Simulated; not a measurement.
PtS-type ThTe

The computed numbers are results of LDA, scalar-relativistic (no spin polarisation) in a plane-wave PAW code at 420 eV, Γ-centred 8×8×4 mesh, 0.05 eV Gaussian smearing; PAW files: the program's generated set soft_2.

Space group P4_2/mmc (No. 131). a = 3.809 Å, b = 3.809 Å, c = 9.719 Å, α = 90.00°, β = 90.00°, γ = 90.00°
| atom | site | symmetry | x | y | z |
| --- | --- | --- | --- | --- | --- |
| Th | 2c | mmm. | 0.0000 | 0.5000 | 0.0000 |
| Te | 2e | -4m2 | 0.0000 | 0.0000 | 0.2500 |

This is a trial structure; measured cells of the compound in the Crystallography Open Database are in space group Pm-3m.

The cell above was scaled in volume, and shape and atoms were relaxed at each volume within its symmetry. Energies are counted from the cell above.

Cell and atoms are those of this level's equilibrium.

```json
{"V (Å³/atom)": "33.842", "ΔE (meV/atom)": "8.82", "P from the stress (GPa)": "2.11"}
{"V (Å³/atom)": "34.547", "ΔE (meV/atom)": "2.01", "P from the stress (GPa)": "0.98"}
{"V (Å³/atom)": "35.252", "ΔE (meV/atom)": "0.00", "P from the stress (GPa)": "-0.04"}
{"V (Å³/atom)": "35.957", "ΔE (meV/atom)": "2.28", "P from the stress (GPa)": "-0.96"}
{"V (Å³/atom)": "36.662", "ΔE (meV/atom)": "8.44", "P from the stress (GPa)": "-1.79"}
```

Task: Do the energies and the pressures agree? Compare −ΔE/ΔV between neighbouring points (1 meV/Å³ = 0.1602 GPa) with the mean of their pressures.

Result: 
```tsv
interval (Å³/atom)	−ΔE/ΔV (GPa)	mean P (GPa)
33.84 to 34.55	1.5	1.5
34.55 to 35.25	0.5	0.5
35.25 to 35.96	-0.5	-0.5
35.96 to 36.66	-1.4	-1.4
```
They differ by 0.02 GPa at most.

Task: What do the two routes give for V0, B0 and B0′?

Result: A third-order Birch–Murnaghan fit of the energies: V0 = 35.22 Å³/atom, B0 = 49 GPa, B0′ = 4.3. A polynomial of P in ln V, with B = −dP/d ln V at P = 0: V0 = 35.22 Å³/atom, B0 = 49 GPa, B0′ = 4.1.

B0·V0 = 49.0 GPa × 35.22 Å³ = 10.78 eV/atom sets the scale: near the minimum ΔE ≈ ½ B0 V0 x², with x = V/V0 − 1, and a pressure of 0.5 GPa squeezes the volume by about 1 %. At the ends of the curve: x = −3.9 % predicts 8.2 meV/atom and the run gives 8.8; x = +4.1 % predicts 9.1 meV/atom and the run gives 8.4. The lopsidedness is anharmonic: atoms resist being pushed together more than being pulled apart.

Spin–orbit coupling, which matters for such heavy elements, is left out. The run is a metal.

Wall times with 4 atoms in the input, where recorded: LDA fixed-volume relaxation (4 runs), 30 to 36 s each; LDA single point, 33 s. They ran on 4 threads of Arm Neoverse N1. Launch command: `dft run input.yaml --threads 4 --pin off --max-ram 4096MiB --backend cpu --events-out ev --progress --plain --runs-dir out`. Each time covers all that its run computed. The hosts were shared, so the times are rough. The program was a development build.
